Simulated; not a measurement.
# Band table of SnSb

```yaml
crystal:
  lattice:
    - [0.00000, 2.65502, 2.65502]
    - [2.65502, 0.00000, 2.65502]
    - [2.65502, 2.65502, 0.00000]
  atoms:
    - { symbol: Sn, position: [0.00000, 0.00000, 0.00000] }
    - { symbol: Sb, position: [0.50000, 0.50000, 0.50000] }
```

The base volume is that of a database entry, with shape and atoms relaxed on PAW files at held volume, so it needn't be at zero pressure; the structure needn't be the stable phase, at rest or compressed.

Computed with an electronic-structure code; functional PBE, scalar-relativistic. Settings: a Γ-centred 10×10×10 k mesh, Fermi–Dirac smearing of 0.05 eV, no spin polarisation. Methods: LAPW: all electrons, basis error target 1 meV/atom.

This run: volume at 0.65 of the series' base cell.

Spin–orbit coupling is left out, which matters for the heavy atoms.

Path points, in fractions of the reciprocal vectors: Γ (0.000, 0.000, 0.000), X (0.500, 0.000, 0.500), U (0.625, 0.250, 0.625), K (0.375, 0.375, 0.750), L (0.500, 0.500, 0.500), W (0.500, 0.250, 0.750). The distance column jumps between branches of the path. Levels in eV from the Fermi level; bands 14 to 25, counted from the lowest band of the run. The gap is zero, the pressure 71.2 GPa.

```
# k(1/Å) point b14 b15 b16 b17 b18 b19 b20 b21 b22 b23 b24 b25
0.000 Γ -22.31 -22.31 -22.31 -22.31 -22.31 -15.89 -1.41 -1.41 -1.41 1.60 5.22 5.22
0.197 - -22.33 -22.31 -22.31 -22.31 -22.31 -15.73 -2.18 -1.80 -1.80 2.76 3.90 4.04
0.394 - -22.39 -22.32 -22.31 -22.30 -22.30 -15.26 -3.34 -2.65 -2.65 0.93 2.95 5.10
0.592 - -22.45 -22.33 -22.30 -22.28 -22.28 -14.46 -4.32 -3.56 -3.56 -1.91 2.11 7.19
0.789 - -22.50 -22.33 -22.29 -22.27 -22.27 -13.33 -5.37 -4.32 -4.32 -4.19 1.52 8.28
0.986 - -22.53 -22.34 -22.29 -22.25 -22.25 -11.95 -7.30 -4.99 -4.80 -4.80 1.17 9.37
1.183 X -22.54 -22.34 -22.29 -22.24 -22.24 -10.94 -8.58 -5.15 -4.97 -4.97 1.05 9.91
1.253 - -22.54 -22.34 -22.29 -22.24 -22.24 -10.92 -8.56 -5.77 -4.94 -4.39 1.14 9.73
1.323 - -22.54 -22.34 -22.30 -22.25 -22.24 -10.88 -8.50 -6.49 -4.86 -3.78 1.40 9.27
1.392 - -22.53 -22.34 -22.31 -22.25 -22.25 -10.81 -8.40 -7.20 -4.73 -3.25 1.83 8.66
1.462 - -22.52 -22.33 -22.32 -22.26 -22.25 -10.72 -8.25 -7.89 -4.55 -2.78 2.43 7.97
1.532 - -22.51 -22.34 -22.33 -22.26 -22.25 -10.63 -8.54 -8.07 -4.32 -2.38 3.17 7.26
1.602 U -22.50 -22.35 -22.32 -22.27 -22.25 -10.58 -9.08 -7.85 -4.04 -2.01 4.01 6.54
2.326 K -22.50 -22.35 -22.32 -22.27 -22.25 -10.58 -9.08 -7.85 -4.04 -2.01 4.01 6.54
2.535 - -22.46 -22.40 -22.31 -22.29 -22.27 -11.57 -9.18 -6.97 -2.94 -1.00 4.44 6.37
2.745 - -22.43 -22.41 -22.31 -22.29 -22.28 -13.07 -8.10 -5.81 -1.50 0.13 2.57 5.35
2.954 - -22.41 -22.37 -22.31 -22.29 -22.29 -14.30 -6.60 -4.44 -0.04 1.29 1.49 4.42
3.163 - -22.37 -22.34 -22.32 -22.30 -22.29 -15.18 -4.77 -3.03 -0.47 2.51 3.07 3.64
3.372 - -22.33 -22.32 -22.31 -22.31 -22.31 -15.71 -2.74 -1.87 -1.17 2.60 4.32 4.50
3.581 Γ -22.31 -22.31 -22.31 -22.31 -22.31 -15.89 -1.41 -1.41 -1.41 1.60 5.22 5.22
3.752 - -22.32 -22.32 -22.31 -22.31 -22.31 -15.77 -2.51 -1.41 -1.41 2.29 4.56 5.10
3.923 - -22.34 -22.34 -22.31 -22.30 -22.30 -15.42 -4.44 -1.37 -1.37 2.55 3.97 3.97
4.094 - -22.38 -22.38 -22.32 -22.29 -22.29 -14.83 -6.42 -1.26 -1.26 2.23 2.79 2.79
4.264 - -22.41 -22.41 -22.32 -22.28 -22.28 -14.02 -8.29 -1.05 -1.05 1.75 1.75 1.94
4.435 - -22.43 -22.43 -22.33 -22.28 -22.28 -13.00 -9.95 -0.73 -0.73 0.91 0.91 1.78
4.606 L -22.44 -22.44 -22.33 -22.28 -22.28 -12.17 -11.01 -0.50 -0.50 0.49 0.49 1.73
4.745 - -22.44 -22.43 -22.33 -22.28 -22.27 -12.09 -10.93 -1.63 -1.37 0.69 0.91 2.63
4.885 - -22.45 -22.42 -22.32 -22.28 -22.27 -11.85 -10.69 -3.17 -2.80 0.93 1.21 4.41
5.024 - -22.46 -22.41 -22.31 -22.29 -22.26 -11.46 -10.30 -4.60 -4.23 1.23 1.56 6.22
5.164 - -22.47 -22.39 -22.31 -22.30 -22.25 -10.97 -9.77 -5.85 -5.54 1.59 1.98 6.41
5.303 - -22.48 -22.38 -22.30 -22.30 -22.25 -10.48 -9.14 -6.80 -6.63 1.92 2.41 5.67
5.443 W -22.48 -22.38 -22.30 -22.30 -22.24 -10.24 -8.74 -7.19 -7.19 2.07 2.61 5.38
5.541 - -22.49 -22.37 -22.31 -22.29 -22.24 -10.33 -8.57 -7.59 -6.74 0.90 3.82 4.29
5.640 - -22.50 -22.35 -22.32 -22.27 -22.24 -10.50 -8.14 -7.94 -6.27 -0.44 3.29 5.30
5.738 - -22.52 -22.33 -22.32 -22.26 -22.24 -10.68 -8.21 -7.55 -5.80 -1.71 2.41 6.78
5.837 - -22.53 -22.34 -22.30 -22.25 -22.24 -10.82 -8.42 -6.83 -5.39 -2.91 1.70 8.19
5.936 - -22.54 -22.34 -22.29 -22.25 -22.24 -10.91 -8.54 -6.00 -5.08 -4.03 1.22 9.38
6.034 X -22.54 -22.34 -22.29 -22.24 -22.24 -10.94 -8.58 -5.15 -4.97 -4.97 1.05 9.91
```

The run behind this (2 atoms in its input) took 22 s of wall time on one thread of Arm Neoverse V1, with a peak memory of 0.38 GiB. The command was `dft run input.yaml --threads 1 --pin off --max-ram 2048MiB --backend cpu --events-out ev --progress --plain --runs-dir out`. The host was shared, and the program was a development build.
